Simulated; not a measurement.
Input

```yaml
crystal:
  lattice:
    - [-1.4056076598, 1.7072346603, 1.2527677303]
    - [1.7072346603, -1.4056076598, 1.2527677303]
    - [2.9075871321, 2.9075871321, -0.7003373263]
  atoms:
    - { symbol: Ni, position: [0.0416794491, 0.9583205509, 1.0], spin: 0.671 }
    - { symbol: Ni, position: [0.7083205509, 0.2916794491, 0.5], spin: 0.671 }
hamiltonian:
  xc: pbesol
  pseudopotentials:
    kind: paw
    paw:
      Ni: "pseudopotentials/Ni.paw"
basis:
  ecutwfc: 420
  fft_grid_basis: typed
kpoints:
  mp_grid: { grid: [17, 17, 9], shift: [0, 0, 0] }
magnetization:
  spin_polarized: true
scf:
  occupations: { method: fermi_dirac, width: 0.05 }
  lower_state_search: "off"
output:
  stress: true
  write_density: true
  write_potential: true
  elf: true
  volumetric_format: npy
```

Output

```
Warning: the record states the generating functional pbe (its physics header spells it `PBE`), which answers neither for hamiltonian.xc's functional nor for the pbesol family's — results may be inconsistent (PPs are generated against a specific XC)
Engine: dft, aarch64-unknown-linux-gnu
Pseudopotentials: kind: paw
Pseudopotential: Ni, paw, valence charge 18, recommended cutoff 420 eV (normal) 
Functional definition: PBEsol
  exchange = pbesol_x
  correlation = pbesol_c
Crystal: 2 atoms, lattice volume = 23.335 Å³
Basis set: ecut = 420 eV, 463 PW (Γ)
Bands: 23, of which v1, the nominal top of the filled ones, is band 18 counted from 1 (17 counted from 0)
Symmetry: 4 space group operations
Space group: C2/c (ITA 15), of the structure as read, at distance tolerance 2.9e-5 Å
Magnetic group: BNS 15.85 (UNI 92), of the structure as read, at distance tolerance 2.9e-5 Å
k-points: 693 of 2601
Non-local potential: Ni, projectors of the file, l = 0: 3, l = 1: 2, l = 2: 3, l = 3: 1
PAW form: soft (Blöchl's): semilocal exchange-correlation on the pseudo side does not see the compensation charge
PAW frozen core: Ni, regenerated for the run's functional, and the local potential with it (the file was generated under x = pbe(κ = 0.804, μ = 0.2195149727645171), c = pbe(β = 0.06672455060314922))
PAW one-centre angular grid: Ni, 590 points (default); XC on 64 Gauss nodes
Initial density: superposition of atomic densities (chi_scale 0.1, normalization cell)
Starting moments: Σ|m| = 1.342 μB on 2 of 2 sites
Initial wavefunctions: pseudopotential atomic-orbital guess
Functional: x = pbesol(κ = 0.804, μ = 0.12345679012345678), c = pbesol(β = 0.046)
iter 1 solved again at ethr=2.31e-4 eV; its pass at ethr=3.10e-3 eV (dr2=8.33e-2 eV) is discarded
SCF iter   1: F=—  HF=-11609.703021 eV  |F-HF|=—  |Δ(HF+E_count)|=         —  Δρ=2.62e-2 (↑2.62e-2 ↓6.84e-3)  dr2=8.31e-2  dr2_m=4.13e-2  M=1.275 μB ∫|m|=1.329 μB  β_m=1.00  ethr=2.31e-4  ⟨swp⟩=1.0  Hψ=161167  notcnv=0
SCF iter   2: F=—  HF=-11609.713329 eV  |F-HF|=—  |Δ(HF+E_count)|=   1.03e-2  Δρ=1.21e-2 (↑1.21e-2 ↓3.89e-3)  dr2=2.79e-2  dr2_m=5.66e-3  M=1.280 μB ∫|m|=1.402 μB  β_m=1.00  ethr=2.31e-4  ⟨swp⟩=2.2  Hψ=45595  notcnv=0
SCF iter   3: F=—  HF=-11609.721482 eV  |F-HF|=—  |Δ(HF+E_count)|=   8.15e-3  Δρ=5.62e-3 (↑5.62e-3 ↓1.82e-3)  dr2=7.87e-3  dr2_m=1.07e-3  M=1.290 μB ∫|m|=1.433 μB  β_m=1.00  ethr=7.76e-5  ⟨swp⟩=2.5  Hψ=45661  notcnv=0
SCF iter   4: F=—  HF=-11609.723706 eV  |F-HF|=—  |Δ(HF+E_count)|=   2.22e-3  Δρ=2.42e-3 (↑1.23e-3 ↓2.42e-3)  dr2=2.89e-4  dr2_m=4.81e-4  M=1.301 μB ∫|m|=1.454 μB  β_m=1.00  ethr=2.19e-5  ⟨swp⟩=2.5  Hψ=57159  notcnv=0
SCF iter   5: F=—  HF=-11609.730510 eV  |F-HF|=—  |Δ(HF+E_count)|=   6.80e-3  Δρ=1.98e-3 (↑5.04e-4 ↓1.98e-3)  dr2=2.98e-4  dr2_m=3.20e-4  M=1.311 μB ∫|m|=1.471 μB  β_m=1.00  ethr=8.04e-7  ⟨swp⟩=2.0  Hψ=65000  notcnv=0
SCF iter   6: F=—  HF=-11609.733824 eV  |F-HF|=—  |Δ(HF+E_count)|=   3.31e-3  Δρ=1.43e-3 (↑2.04e-4 ↓1.43e-3)  dr2=2.25e-4  dr2_m=1.31e-4  M=1.317 μB ∫|m|=1.482 μB  β_m=1.00  ethr=8.04e-7  ⟨swp⟩=2.3  Hψ=50836  notcnv=0
SCF iter   7: F=—  HF=-11609.736101 eV  |F-HF|=—  |Δ(HF+E_count)|=   2.28e-3  Δρ=7.64e-4 (↑3.98e-4 ↓7.64e-4)  dr2=1.73e-5  dr2_m=7.15e-5  M=1.321 μB ∫|m|=1.490 μB  β_m=0.30  ethr=6.24e-7  ⟨swp⟩=2.0  Hψ=40071  notcnv=0
Mixer restart at iter 7: flushing history
spin-set hold released at iteration 7 (site moments contracting): the magnetisation degrees of freedom join the quasi-Newton model from the next iteration; the mixer history was flushed
SCF iter   8: F=—  HF=-11609.737696 eV  |F-HF|=—  |Δ(HF+E_count)|=   1.59e-3  Δρ=9.30e-4 (↑7.15e-4 ↓9.30e-4)  dr2=6.49e-6  dr2_m=1.44e-4  M=1.324 μB ∫|m|=1.496 μB  β_m=0.61  ethr=4.79e-8  ⟨swp⟩=2.0  Hψ=56848  notcnv=0
SCF iter   9: F=—  HF=-11609.739459 eV  |F-HF|=—  |Δ(HF+E_count)|=   1.76e-3  Δρ=1.12e-3 (↑4.20e-4 ↓1.12e-3)  dr2=6.53e-5  dr2_m=1.26e-4  M=1.335 μB ∫|m|=1.516 μB  β_m=0.82  ethr=1.80e-8  ⟨swp⟩=3.2  Hψ=69105  notcnv=0
SCF iter  10: F=—  HF=-11609.739738 eV  |F-HF|=—  |Δ(HF+E_count)|=   2.80e-4  Δρ=1.67e-3 (↑1.58e-3 ↓1.67e-3)  dr2=1.36e-3  dr2_m=1.08e-6  M=1.333 μB ∫|m|=1.517 μB  β_m=0.54  ethr=1.80e-8  ⟨swp⟩=3.2  Hψ=74827  notcnv=0  recentre
SCF iter  11: F=—  HF=-11609.739467 eV  |F-HF|=—  |Δ(HF+E_count)|=   2.71e-4  Δρ=6.54e-5 (↑6.54e-5 ↓2.28e-5)  dr2=3.55e-7  dr2_m=3.81e-7  M=1.336 μB ∫|m|=1.520 μB  β_m=0.65  ethr=1.80e-8  ⟨swp⟩=3.2  Hψ=71115  notcnv=0
SCF iter  12: F=—  HF=-11609.739468 eV  |F-HF|=—  |Δ(HF+E_count)|=   1.80e-7  Δρ=2.11e-5 (↑2.11e-5 ↓1.35e-5)  dr2=1.23e-7  dr2_m=1.70e-8  M=1.336 μB ∫|m|=1.520 μB  β_m=0.81  ethr=9.86e-10  ⟨swp⟩=2.2  Hψ=49603  notcnv=0
SCF iter  13: F=-11609.739468 eV  HF=-11609.739468 eV  |F-HF|=2.91e-10  |Δ(HF+E_count)|=   6.76e-9  Δρ=2.70e-6 (↑7.10e-7 ↓2.70e-6)  dr2=7.19e-10  dr2_m=4.29e-10  M=1.336 μB ∫|m|=1.520 μB  ethr=2.78e-10  ⟨swp⟩=7.9  Hψ=199592  notcnv=0
SCF 1 converged in 13 iterations: F = -11609.739468 eV  dr2 = 7.19e-10
SCF converged after 13 iterations
Magnetization: 1.3359 μB (18.6680 up, 17.3320 down)
Absolute magnetization: 1.5220 μB (∫|ρ↑−ρ↓|, with the PAW one-centre terms)
Spin contamination: 0.0149 ħ² per cell (⟨S²⟩ above its minimum at these occupations)
Per-site moments (μB) at R_I (Å): [(0.7072755571032254, 1.0484047316841072), (0.7072755571032252, 1.0484047316841072)]
Free energy (F): -11609.739468 eV
Harris-Foulkes:  -11609.739468 eV  (|F-HF|=2.91e-10)
Internal energy: -11609.702212 eV  (E = F + TS)
E sigma→0 (E₀):  -11609.720840 eV
Entropy (-TS):   -0.037255 eV (-18.628 meV/atom)
Fermi energy:    16.492616 eV
--- Per-component energies (eV) ---
  E_band       = -621.820852
  E_kinetic    = 561.888502
  E_local      = -7101.489710  (includes V_loc(G=0)·N_el)
  E_nonlocal   = 1274.372579
  E_hartree    = 2954.095205
  E_xc         = -167.254802
  E_vxc        = -216.392110  (∫ρ·V_xc dr)
  E_paw        = -3190.695240  (= ΣΔE_a)
  E_vpaw       = -1048.393989  (= ΣTr[D̂ρ^β])
  E_aug_tail   = 0.000813  (compensation charges beyond the density's cutoff)
  E_ewald      = -5941.014136
  E_core_change = 0.394578  (= ΣΔE_core)
  E_smearing   = -0.037255  (= −TS)
  E_closure    = -0.000000  (closes the sum)
  Σ components = -11609.739468   (vs F -11609.739468, Δ=0.00e0)
--- Stress (GPa, compression-positive) ---
      -19.635510       0.013118      -0.000561
        0.013118     -19.635510      -0.000561
       -0.000561      -0.000561     -19.644503
  P = ⅓ Tr σ = -19.6385 GPa (-196.385 kbar)
--- Band table (eV; the first three rows and the last of 1386) ---
  k-point 0 ↑: bands = ["-86.7929", "-86.7688", "-47.3815", "-47.2495", "-47.2494", "-47.2253", "-47.2253", "-47.2141", "7.7690", "11.9086", "14.1661", "14.2627", "14.2628", "14.5024", "14.5026", "14.8734", "14.8737", "15.7280", "15.7282", "16.1066", "21.4961", "38.2803", "39.5890"]
  k-point 1 ↑: bands = ["-86.7922", "-86.7695", "-47.3765", "-47.2487", "-47.2487", "-47.2260", "-47.2260", "-47.2192", "7.8831", "11.8493", "14.1410", "14.2409", "14.2410", "14.4779", "14.4781", "14.9290", "14.9293", "15.6383", "15.7206", "15.7207", "22.2390", "38.2666", "39.4719"]
  k-point 2 ↑: bands = ["-86.7901", "-86.7716", "-47.3621", "-47.2466", "-47.2466", "-47.2338", "-47.2281", "-47.2281", "8.2208", "11.6142", "14.0723", "14.2027", "14.2027", "14.4137", "14.4139", "14.7813", "15.0646", "15.0648", "15.6926", "15.6927", "23.9720", "36.7709", "38.4038"]
  k-point 692 ↓: bands = ["-85.8893", "-85.8878", "-46.5392", "-46.5339", "-46.4190", "-46.4146", "-46.4121", "-46.4053", "12.5149", "12.6649", "13.8228", "13.9181", "15.5340", "15.8114", "15.8325", "16.3670", "16.6816", "16.6995", "17.4976", "18.2459", "23.0540", "23.3558", "33.2065"]
```

The PBEsol equation of state behind this (2 atoms in its input) needed 33 s of wall time on 2 threads of Arm Neoverse V2. The host was shared, so the time is rough. The program was a development build.
